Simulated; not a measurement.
## Calculated K-41 nuclear quadrupole resonance for K2CaC2O6

Cell: a structure deposited in the COD, its atoms then relaxed with PBE in this cell.

Space group R-3m:H (No. 166); a = 5.3822, c = 18.1560 Å, γ = 120.00°.

| site | Wyckoff | site symmetry | x | y | z |
| --- | --- | --- | --- | --- | --- |
| K | 6c | 3m | 0.0000 | 0.0000 | 0.2094 |
| Ca | 3a | -3m | 0.0000 | 0.0000 | 0.0000 |
| C | 6c | 3m | 0.0000 | 0.0000 | 0.5879 |
| O | 18h | .m | 0.1390 | 0.8610 | 0.5873 |

One atom of each set is listed; the run and its k-mesh use a cell of 11 atoms with edges of 6.80, 6.80, 6.80 Å.

Method: Kohn–Sham DFT, r2SCAN, plane waves and PAW, scalar-relativistic, 500 eV cutoff, Γ-centred 5×5×5 k-points, Fermi–Dirac smearing 0.02 eV.

K-41: I = 3/2, Q = 73.40 mb (year-2017 value). Static lattice, zero field.

Task: At which frequencies do the K-41 NQR lines lie?

Result: For I = 3/2 there is one line, ν = (|C_Q|/2)(1 + η²/3)^½.

```
site  atoms  V_zz (10²¹ V/m²)  C_Q (MHz)     η  line frequencies (MHz)
   K      2              2.31       4.10  0.00                    2.05
```

Task: And for ³⁹K (I = 3/2, Q = 60.30 mb) on K?

Result: C_Q scales with Q to 3.37 MHz, with lines at 1.68 MHz.

An axis of threefold or higher order runs through K, so V_zz lies along it and η is zero.

The largest force is 0.5 eV/Å, so the atoms aren't at the calculated equilibrium and relaxing them would move these values.

The run behind this (11 atoms in its input) took 31 s of wall time on one thread of Arm Neoverse V1. Command: `dft run input.yaml --threads 1 --pin off --max-ram 2560MiB --backend cpu --events-out ev --progress --plain --runs-dir out`. The host was shared, and the program was a development build.
